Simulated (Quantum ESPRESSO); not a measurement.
# SiC (Moissanite 3C): modes at Γ and the response to a field, part 3 of 4

Aim: the zone-centre modes of SiC (Moissanite 3C).

Quantum ESPRESSO 7.5; DFT LDA, scalar-relativistic, plane waves, JTH PAW pseudopotentials.

So far. Step 6 (Modes with the sum rule): The rule moves no optical mode by more than 0.1 cm⁻¹. Step 7 (The LO-TO splitting (1 0 0)): The field moves one mode, from 799 to 972 cm⁻¹; the others stay.

## 9. Linear response at Γ, volume × 0.94

It starts from a fresh copy of the ground state of step 8.

The input, ph.in:

```
phonons
&inputph
   prefix = 'x'
   outdir = './tmp'
   fildyn = 's.dyn'
   tr2_ph = 1.0d-18
   epsil = .true.
/
0.000000000000 0.000000000000 0.000000000000
```

Run with:

```
$ OMP_NUM_THREADS=1 mpirun -n 4 ph.x -nk 4 -in ph.in > ph.out
```

Output:

```text
[banners, grids, parts of the stress and lines that vanish by symmetry left out]
[banner, memory and clock lines left out]
Program PHONON v.7.5

     ./tmp/x.save/

     file Si.upf: wavefunction(s)  0S 0P renormalized
     file C.upf: wavefunction(s)  0S 2P 0P renormalized

     IMPORTANT: XC functional enforced from input :
     Exchange-correlation= PW
                           (   1   4   0   0   0   0   0)
     Any further DFT definition will be discarded
     Please, verify this is what you really want

     G-vector sticks info

     Check: negative core charge=   -0.000010

     negative rho (up, down):  5.468E-03 0.000E+00
     Reading collected, re-writing distributed wavefunctions in ./tmp/

     Number and degeneracy of irreps per q-point
       N         xq(1)         xq(2)         xq(3)   N irreps
       1   0.000000000   0.000000000   0.000000000       2
        3   3

     Calculation of q =    0.0000000   0.0000000   0.0000000

     phonons

     bravais-lattice index     =            0
     lattice parameter (alat)  =       5.6638  a.u.
     unit-cell volume          =     128.4748 (a.u.)^3
     number of atoms/cell      =            2
     number of atomic types    =            2
     kinetic-energy cut-off    =      60.0000  Ry
     charge density cut-off    =     480.0000  Ry
     convergence threshold     =      1.0E-18
     beta                      =       0.7000
     number of iterations used =            4
     Exchange-correlation= PW
                           (   1   4   0   0   0   0   0)

     celldm(1)=    5.66384  celldm(2)=    0.00000  celldm(3)=    0.00000
     celldm(4)=    0.00000  celldm(5)=    0.00000  celldm(6)=    0.00000

     crystal axes: (cart. coord. in units of alat)
               a(1) = ( -0.7071  0.0000  0.7071 )
               a(2) = (  0.0000  0.7071  0.7071 )
               a(3) = ( -0.7071  0.7071  0.0000 )

     reciprocal axes: (cart. coord. in units 2 pi/alat)
               b(1) = ( -0.7071 -0.7071  0.7071 )
               b(2) = (  0.7071  0.7071  0.7071 )
               b(3) = ( -0.7071  0.7071 -0.7071 )

     Atoms inside the unit cell:

     Cartesian axes

     site n.  atom      mass           positions (alat units)
        1  Si     28.0850   tau(    1) = (    0.00000    0.00000    0.00000  )
        2  C      12.0110   tau(    2) = (   -0.35355    0.35355    0.35355  )

     Computing dynamical matrix for
                    q = (   0.0000000   0.0000000   0.0000000 )

     25 Sym.Ops. (with q -> -q+G )

     G cutoff =  390.0349  (  22995 G-vectors)     FFT grid: ( 40, 40, 40)
     G cutoff =  195.0175  (   7991 G-vectors)  smooth grid: ( 27, 27, 27)
     number of k points=    72
                       cart. coord. in units 2pi/alat
        k(    1) = (   0.0000000   0.0000000   0.0000000), wk =   0.0011574
        k(    2) = (  -0.0589256   0.0589256  -0.0589256), wk =   0.0092593
        k(    3) = (  -0.1178511   0.1178511  -0.1178511), wk =   0.0092593
        [... further k-points left out ...]

     PseudoPot. # 1 for Si read from file:
     ./pseudo/Si.upf
     Pseudo is Projector augmented-wave + core cor, Zval =  4.0
     Shape of augmentation charge: BESSEL
     Using radial grid of  988 points,  4 beta functions with:
                l(1) =   0
                l(2) =   0
                l(3) =   1
                l(4) =   1
     Q(r) pseudized with 0 coefficients

     PseudoPot. # 2 for C  read from file:
     ./pseudo/C.upf
     Pseudo is Projector augmented-wave + core cor, Zval =  4.0
     Shape of augmentation charge: SINC**2
     Using radial grid of  920 points,  4 beta functions with:
                l(1) =   0
                l(2) =   0
                l(3) =   1
                l(4) =   1
     Q(r) pseudized with 0 coefficients

     Mode symmetry, T_d (-43m)  point group:

     Electric field:
     Dielectric constant
     Born effective charges as d Force / d E

     Atomic displacements:
     There are    2 irreducible representations

     Representation     1      3 modes -  To be done

     Representation     2      3 modes -  To be done

     Alpha used in Ewald sum =   2.8000

     negative rho (up, down):  5.468E-03 0.000E+00

     Electric Fields Calculation

      iter #   1   av.it.:   6.3
      thresh= 1.000E-02 alpha_mix =  0.700 |ddv_scf|^2 =  5.625E-08

      iter #   2   av.it.:  12.4
      thresh= 2.372E-05 alpha_mix =  0.700 |ddv_scf|^2 =  5.403E-10

      iter #   3   av.it.:  12.4
      thresh= 2.324E-06 alpha_mix =  0.700 |ddv_scf|^2 =  2.616E-11

      iter #   4   av.it.:  12.5
      thresh= 5.115E-07 alpha_mix =  0.700 |ddv_scf|^2 =  1.513E-13

      iter #   5   av.it.:  12.2
      thresh= 3.889E-08 alpha_mix =  0.700 |ddv_scf|^2 =  2.350E-15

      iter #   6   av.it.:  12.1
      thresh= 4.848E-09 alpha_mix =  0.700 |ddv_scf|^2 =  3.505E-17

      iter #   7   av.it.:  12.3
      thresh= 5.920E-10 alpha_mix =  0.700 |ddv_scf|^2 =  4.732E-20

     End of electric fields calculation

          Dielectric constant in cartesian axis

          (       6.797774917       0.000000000       0.000000000 )
          (      -0.000000000       6.797774917      -0.000000000 )
          (       0.000000000       0.000000000       6.797774917 )

          Effective charges (d Force / dE) in cartesian axis without acoustic sum rule applied (asr)

           atom    1  Si    Mean Z*:        2.75269
      Ex  (        2.75269       -0.00000        0.00000 )
      Ey  (       -0.00000        2.75269       -0.00000 )
      Ez  (        0.00000        0.00000        2.75269 )
           atom    2  C     Mean Z*:       -2.75397
      Ex  (       -2.75397       -0.00000       -0.00000 )
      Ey  (       -0.00000       -2.75397       -0.00000 )
      Ez  (       -0.00000       -0.00000       -2.75397 )

          Effective charges Sum: Mean:       -0.00127
             -0.00127       -0.00000       -0.00000
             -0.00000       -0.00127       -0.00000
             -0.00000       -0.00000       -0.00127

          Effective charges (d Force / dE) in cartesian axis with asr applied:
           atom    1  Si    Mean Z*:        2.75333
      E*x (        2.75333        0.00000        0.00000 )
      E*y (        0.00000        2.75333        0.00000 )
      E*z (        0.00000        0.00000        2.75333 )
           atom    2  C     Mean Z*:       -2.75333
      E*x (       -2.75333       -0.00000       -0.00000 )
      E*y (       -0.00000       -2.75333       -0.00000 )
      E*z (       -0.00000       -0.00000       -2.75333 )

     Representation #   1 modes #   1   2   3

     Self-consistent Calculation

      iter #   1   av.it.:   5.7
      thresh= 1.000E-02 alpha_mix =  0.700 |ddv_scf|^2 =  1.654E-07

      iter #   2   av.it.:  12.5
      thresh= 4.067E-05 alpha_mix =  0.700 |ddv_scf|^2 =  1.614E-09

      iter #   3   av.it.:  12.8
      thresh= 4.018E-06 alpha_mix =  0.700 |ddv_scf|^2 =  6.310E-11

      iter #   4   av.it.:  12.3
      thresh= 7.944E-07 alpha_mix =  0.700 |ddv_scf|^2 =  1.401E-13

      iter #   5   av.it.:  12.9
      thresh= 3.742E-08 alpha_mix =  0.700 |ddv_scf|^2 =  2.913E-15

      iter #   6   av.it.:  13.1
      thresh= 5.397E-09 alpha_mix =  0.700 |ddv_scf|^2 =  1.540E-17

      iter #   7   av.it.:  12.8
      thresh= 3.925E-10 alpha_mix =  0.700 |ddv_scf|^2 =  2.499E-19

     End of self-consistent calculation

     Convergence has been achieved

     Representation #   2 modes #   4   5   6

     Self-consistent Calculation

      iter #   1   av.it.:   5.0
      thresh= 1.000E-02 alpha_mix =  0.700 |ddv_scf|^2 =  1.311E-08

      iter #   2   av.it.:  12.9
      thresh= 1.145E-05 alpha_mix =  0.700 |ddv_scf|^2 =  9.720E-10

      iter #   3   av.it.:  12.9
      thresh= 3.118E-06 alpha_mix =  0.700 |ddv_scf|^2 =  5.088E-12

      iter #   4   av.it.:  13.0
      thresh= 2.256E-07 alpha_mix =  0.700 |ddv_scf|^2 =  1.001E-13

      iter #   5   av.it.:  13.2
      thresh= 3.164E-08 alpha_mix =  0.700 |ddv_scf|^2 =  4.629E-16

      iter #   6   av.it.:  13.1
      thresh= 2.152E-09 alpha_mix =  0.700 |ddv_scf|^2 =  6.003E-18

      iter #   7   av.it.:  12.9
      thresh= 2.450E-10 alpha_mix =  0.700 |ddv_scf|^2 =  1.035E-19

     End of self-consistent calculation

     Convergence has been achieved

     Number of q in the star =    1
     List of q in the star:
          1   0.000000000   0.000000000   0.000000000

          Dielectric constant in cartesian axis

          (       6.797774917       0.000000000       0.000000000 )
          (      -0.000000000       6.797774917      -0.000000000 )
          (       0.000000000       0.000000000       6.797774917 )

          Effective charges (d Force / dE) in cartesian axis without acoustic sum rule applied (asr)

           atom    1  Si    Mean Z*:        2.75269
      Ex  (        2.75269       -0.00000        0.00000 )
      Ey  (       -0.00000        2.75269       -0.00000 )
      Ez  (        0.00000        0.00000        2.75269 )
           atom    2  C     Mean Z*:       -2.75397
      Ex  (       -2.75397       -0.00000       -0.00000 )
      Ey  (       -0.00000       -2.75397       -0.00000 )
      Ez  (       -0.00000       -0.00000       -2.75397 )

          Effective charges Sum: Mean:       -0.00127
             -0.00127       -0.00000       -0.00000
             -0.00000       -0.00127       -0.00000
             -0.00000       -0.00000       -0.00127

          Effective charges (d Force / dE) in cartesian axis with asr applied:
           atom    1  Si    Mean Z*:        2.75333
      E*x (        2.75333        0.00000        0.00000 )
      E*y (        0.00000        2.75333        0.00000 )
      E*z (        0.00000        0.00000        2.75333 )
           atom    2  C     Mean Z*:       -2.75333
      E*x (       -2.75333       -0.00000       -0.00000 )
      E*y (       -0.00000       -2.75333       -0.00000 )
      E*z (       -0.00000       -0.00000       -2.75333 )

     Diagonalizing the dynamical matrix

     q = (    0.000000000   0.000000000   0.000000000 )

 **************************************************************************
     freq (    1) =       0.039719 [THz] =       1.324870 [cm-1]
     freq (    2) =       0.039719 [THz] =       1.324870 [cm-1]
     freq (    3) =       0.039719 [THz] =       1.324870 [cm-1]
     freq (    4) =      25.683892 [THz] =     856.722410 [cm-1]
     freq (    5) =      25.683892 [THz] =     856.722410 [cm-1]
     freq (    6) =      25.683892 [THz] =     856.722410 [cm-1]
 **************************************************************************

     Mode symmetry, T_d (-43m)  point group:

     freq (   1-   3) =          1.3  [cm-1]   --> T_2  G_15 P_4   I+R
     freq (   4-   6) =        856.7  [cm-1]   --> T_2  G_15 P_4   I+R
```

The job ended after 30 s (4 MPI ranks of AMD EPYC 7B13 (Zen 3), shared host; 2 min of CPU time).

Numbers from this step:

- miss of the charge sum rule: 0.001280 e
- largest acoustic frequency at the zone centre before the sum rule: 1.32 cm⁻¹
- highest optical zone-centre mode (no LO-TO term): 856.7 cm⁻¹
- lowest optical zone-centre mode: 856.7 cm⁻¹
- mean high-frequency dielectric constant: 6.798
- largest Born charge in size (third of the trace): 2.754 e

Born charge (rows field, columns displacement), before the sum rule (e), principal values of the symmetric part by kind of site:

| atom | atoms with these values | low | middle | high | mean |
| --- | --- | --- | --- | --- | --- |
| Si1 | 1 | 2.75 | 2.75 | 2.75 | 2.75 |
| C2 | 1 | -2.75 | -2.75 | -2.75 | -2.75 |

In full for Si1:

```
2.75 0.00 0.00
0.00 2.75 0.00
0.00 0.00 2.75
```

High-frequency dielectric tensor:

```
6.80 0.00 0.00
0.00 6.80 0.00
0.00 0.00 6.80
```

The highest optical mode without the LO-TO term lies at 856.7 cm⁻¹.

## 10. Ground state, volume × 0.97

The input, scf.in:

```
&control
   calculation = 'scf'
   prefix = 'x'
   outdir = './tmp'
   pseudo_dir = './pseudo'
   tprnfor = .true.
   tstress = .true.
/
&system
   ibrav = 0
   nat = 2
   ntyp = 2
   ecutwfc = 60.0
   ecutrho = 480.0
   occupations = 'fixed'
   nbnd = 6
/
&electrons
   conv_thr = 1.0d-12
   mixing_beta = 0.7
   electron_maxstep = 100
/
ATOMIC_SPECIES
 Si     28.0850  Si.upf
 C      12.0110  C.upf
CELL_PARAMETERS angstrom
    -2.141633264    0.000000000    2.141633264
     0.000000000    2.141633264    2.141633264
    -2.141633264    2.141633264    0.000000000
ATOMIC_POSITIONS crystal
 Si     0.000000000   0.000000000   0.000000000
 C      0.250000000   0.250000000   0.250000000
K_POINTS automatic
 12 12 12 0 0 0
```

Run with:

```
$ OMP_NUM_THREADS=1 mpirun -n 4 pw.x -nk 4 -in scf.in > scf.out
```

Output:

```text
[banners, grids, parts of the stress and lines that vanish by symmetry left out]
[banner, memory and clock lines left out]
Program PWSCF v.7.5

[...]
kinetic-energy cutoff     =      60.0000  Ry
     charge density cutoff     =     480.0000  Ry
     scf convergence threshold =      1.0E-12
[...]
Exchange-correlation= SLA PW NOGX NOGC
                           (   1   4   0   0   0   0   0)
[...]
24 Sym. Ops. (no inversion) found
[...]
number of k points=    72
[...]
End of self-consistent calculation
[...]
highest occupied, lowest unoccupied level (ev):     9.9567   11.2257
!    total energy              =     -62.50948683 Ry
[...]
convergence has been achieved in  11 iterations
[...]
atom    1 type  1   force =     0.00000000    0.00000000   -0.00000000
     atom    2 type  2   force =    -0.00000000   -0.00000000    0.00000000
     Total force =     0.000000     Total SCF correction =     0.000000
[...]
total   stress  (Ry/bohr**3)                   (kbar)     P=       73.67
[...]
XML data file, charge density, pseudopotentials, collected wavefunctions
```

Run time: 3.8 s. Hardware: 4 MPI ranks.

This step gave:

```yaml
volume_per_atom: 9.823 Å³
pressure: 7.367 GPa
gap_on_the_k_mesh: 1.269 eV
```

## 11. Linear response at Γ, volume × 0.97

It starts from a fresh copy of the ground state of step 10.

ph.in is that of step 9.

Run with:

```
$ OMP_NUM_THREADS=1 mpirun -n 4 ph.x -nk 4 -in ph.in > ph.out
```

Output:

```text
[banners, grids, parts of the stress and lines that vanish by symmetry left out]
[banner, memory and clock lines left out]
Program PHONON v.7.5

[...]
Exchange-correlation= PW
                           (   1   4   0   0   0   0   0)
[...]
kinetic-energy cut-off    =      60.0000  Ry
     charge density cut-off    =     480.0000  Ry
     convergence threshold     =      1.0E-18
[...]
Exchange-correlation= PW
                           (   1   4   0   0   0   0   0)
[...]
q = (   0.0000000   0.0000000   0.0000000 )
     25 Sym.Ops. (with q -> -q+G )
     G cutoff =  398.2900  (  23505 G-vectors)     FFT grid: ( 40, 40, 40)
     G cutoff =  199.1450  (   8363 G-vectors)  smooth grid: ( 30, 30, 30)
     number of k points=    72
[...]
Mode symmetry, T_d (-43m)  point group:
[...]
Dielectric constant
[...]
End of electric fields calculation
          Dielectric constant in cartesian axis
[...]
Ey  (       -0.00000        2.73140       -0.00000 )
      Ez  (        0.00000        0.00000        2.73140 )
           atom    2  C     Mean Z*:       -2.73261
      Ex  (       -2.73261       -0.00000       -0.00000 )
      Ey  (       -0.00000       -2.73261       -0.00000 )
      Ez  (        0.00000        0.00000       -2.73261 )
          Effective charges Sum: Mean:       -0.00120
[...]
Effective charges (d Force / dE) in cartesian axis with asr applied:
           atom    1  Si    Mean Z*:        2.73201
[...]
atom    2  C     Mean Z*:       -2.73201
[...]
q = (    0.000000000   0.000000000   0.000000000 )
[...]
freq (    1) =       0.042473 [THz] =       1.416761 [cm-1]
     freq (    2) =       0.042473 [THz] =       1.416761 [cm-1]
     freq (    3) =       0.042473 [THz] =       1.416761 [cm-1]
     freq (    4) =      24.788398 [THz] =     826.851952 [cm-1]
     freq (    5) =      24.788398 [THz] =     826.851952 [cm-1]
     freq (    6) =      24.788398 [THz] =     826.851952 [cm-1]
[...]
Mode symmetry, T_d (-43m)  point group:
     freq (   1-   3) =          1.4  [cm-1]   --> T_2  G_15 P_4   I+R
     freq (   4-   6) =        826.9  [cm-1]   --> T_2  G_15 P_4   I+R
```

Elapsed: 28 s, on 4 MPI ranks; 1.8 min of CPU time.

Numbers from this step:

| Property | Result |
| --- | --- |
| miss of the charge sum rule | 0.001210 e |
| largest acoustic frequency at the zone centre before the sum rule | 1.42 cm⁻¹ |
| highest optical zone-centre mode (no LO-TO term) | 826.9 cm⁻¹ |
| lowest optical zone-centre mode | 826.9 cm⁻¹ |
| mean high-frequency dielectric constant | 6.863 |
| largest Born charge in size (third of the trace) | 2.733 e |

Born charge (rows field, columns displacement), before the sum rule (e), principal values of the symmetric part by kind of site:

| atom | atoms with these values | low | middle | high | mean |
| --- | --- | --- | --- | --- | --- |
| Si1 | 1 | 2.73 | 2.73 | 2.73 | 2.73 |
| C2 | 1 | -2.73 | -2.73 | -2.73 | -2.73 |

In full for Si1:

```
2.73 0.00 0.00
0.00 2.73 0.00
0.00 0.00 2.73
```

The highest optical mode without the LO-TO term lies at 826.9 cm⁻¹, -29.9 from the run before.

## 12. Ground state, volume × 1.03

Changes to scf.in since step 10:

```diff
@@ -26,5 +26,5 @@
 CELL_PARAMETERS angstrom
-    -2.141633264    0.000000000    2.141633264
-     0.000000000    2.141633264    2.141633264
-    -2.141633264    2.141633264    0.000000000
+    -2.184910242    0.000000000    2.184910242
+     0.000000000    2.184910242    2.184910242
+    -2.184910242    2.184910242    0.000000000
 ATOMIC_POSITIONS crystal
```

Run with:

```
$ OMP_NUM_THREADS=1 mpirun -n 4 pw.x -nk 4 -in scf.in > scf.out
```

Output:

```text
[banners, grids, parts of the stress and lines that vanish by symmetry left out]
[banner, memory and clock lines left out]
Program PWSCF v.7.5

[...]
kinetic-energy cutoff     =      60.0000  Ry
     charge density cutoff     =     480.0000  Ry
     scf convergence threshold =      1.0E-12
[...]
Exchange-correlation= SLA PW NOGX NOGC
                           (   1   4   0   0   0   0   0)
[...]
24 Sym. Ops. (no inversion) found
[...]
number of k points=    72
[...]
c_bands:  4 eigenvalues not converged
     c_bands:  4 eigenvalues not converged
     c_bands:  4 eigenvalues not converged
[...]
End of self-consistent calculation
[...]
highest occupied, lowest unoccupied level (ev):     9.1876   10.5089
!    total energy              =     -62.50958359 Ry
[...]
convergence has been achieved in  12 iterations
[...]
atom    1 type  1   force =    -0.00000000    0.00000000   -0.00000000
     atom    2 type  2   force =     0.00000000   -0.00000000   -0.00000000
     Total force =     0.000000     Total SCF correction =     0.000000
[...]
total   stress  (Ry/bohr**3)                   (kbar)     P=      -64.50
[...]
XML data file, charge density, pseudopotentials, collected wavefunctions
```

The job ended after 4.3 s (4 MPI ranks; 16 s of CPU time).

Numbers from this step:

```yaml
volume_per_atom: 10.43 Å³
pressure: -6.45 GPa
gap_on_the_k_mesh: 1.321 eV
```

(Continued in part 4 of 4.)

[Host names and launcher messages were left out of these logs when they were recorded.]

[Logs are printed without paths, hosts, clocks, repeated set-up lines and the standing remarks that a program may print on its own settings, such as how far it seeks lower states.]

[Hosts, paths, dates, database ids (printed as entryN), source tags and the programs' standing remarks are cut or masked in the printed files.]
